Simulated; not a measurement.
Level of theory: DFT PBE, scalar-relativistic, plane waves, PAW. All cells share a 420 eV cutoff and Γ-centred k meshes spaced at most about 0.3 Å⁻¹ (about 0.25 or finer for metals, 2π included). Spin is collinear in cells that carry moments; the others ran without spin or lost their moments.

These are static total energies at zero pressure.

Question: Which of these relaxed structures of TaH₂Br₃ is the lowest in energy?
1.
(parallel moments up to 1.8 μB)
```
Ta H Br
1.0
     6.41141    0.00000    0.00000
    -3.20571    5.55244    0.00000
     0.00000    0.00000    3.43105
Ta H Br
1 2 3
Direct
  0.00000 0.00000 0.00000
  0.66667 0.33333 0.00000
  0.33333 0.66667 0.00000
  0.00000 0.50000 0.00000
  0.50000 0.00000 0.00000
  0.50000 0.50000 0.00000
```

2.
(no moments)
```
Ta H Br
1.0
     3.36804    0.00000    0.00000
    -1.68402    2.91681    0.00000
     0.00000    0.00000   13.15988
Ta H Br
1 2 3
Cartesian
  0.0000 1.9445 1.9645
  0.0000 1.9445 8.6814
  1.6840 0.9723 2.5459
  1.6840 0.9723 0.0294
  1.6840 0.9723 8.6992
  0.0000 1.9445 4.3994
```

Answer: 2. The other, cell 1, lies 0.99 eV/atom higher. Forms: cell 2 P3m1; cell 1 P6/mmm. Counting Br or H atoms around Ta (for each partner element, those within 1.25 times its shortest distance or 1.15 times the sum of covalent radii, where it is the nearest in units of that sum or under 1.3): cell 2 has Ta 7; cell 1 has Ta 6. Both come from invented guesses. The lowest form computed isn't among them: it has space group P3m1 (No. 156), 21.6 Å³/atom and lies 5 meV/atom below the best shown.

No dispersion correction is applied, so the spacing and binding between layers, chains or molecules are poorly described (P3m1), and this can change margins and order among such cells. Spin–orbit coupling, which can matter for Ta, is left out. With hydrogen, zero-point motion can shift such differences by 10 meV/atom or more. The magnetic state reached may not be the lowest. Cells relaxed within their symmetry can be saddle points. Some types were kept out of the candidates beforehand, so the set may lack a known form.
